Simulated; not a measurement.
# Two states of Na2Cu2TeNO6

```xyz
12
Lattice="2.7737 4.2820 -0.0266 2.8563 -4.3364 0.0365 2.3493 0.0168 -5.3398" Properties=species:S:1:pos:R:3 pbc="T T T"
Te    2.3748    0.0976   -5.2489
Cu    2.8223    1.5029   -0.0487
Cu    2.8860   -1.3726   -0.0708
Na    4.1880   -2.7882   -2.6656
Na    3.9243    2.6990   -2.7276
O     2.8990    1.3405   -4.1716
O     5.0371    1.3463   -1.0348
O     4.9059   -1.4589   -1.1354
O     2.9962   -1.4199   -4.1744
O     6.2393   -0.0081   -4.4090
O     1.8702   -0.1075   -0.8687
N     4.1902    0.0944   -3.5600
```

Method: r2SCAN; PAW, plane waves to 500 eV, 4×4×4 (shifted by 0.5, 0.5, 0 steps) mesh, fermi-dirac occupations (width 0.1 eV), atoms fixed. The cell carries a charge of -2 e on a uniform background.

State A: no moments (no spin polarisation). State B: N12 up (collinear spin).

Q: Compare the two self-consistent states.

A: State B is lower by 39.7 meV an atom at zero smearing; in free energy at this smearing B lies -37.7 meV an atom from A.

```tsv
state	free energy (meV/atom)	largest moment in a small sphere (μB)	net moment (μB/cell)	gap on mesh (eV)	pressure (GPa)	largest force (eV/Å)
A	37.7	0.00	0.00	metal	n/a	8.50
B	0.0	1.61	2.97	0.15	n/a	8.03
```

Origin: a cell with a point defect, so it need not be a known compound. Caveats: the k mesh is coarse if the cell is a metal; atoms or cell far from equilibrium; charged cell with a uniform background; the gap is not wide against the smearing; odd electron count without spin polarisation, so a magnetic state may lie lower.

Cost: of two timed runs behind this (inputs of 12 atoms), the shorter took 39 s of wall time and the longer 2.8 min, on 2 threads (processor not recorded). The program was a development build.
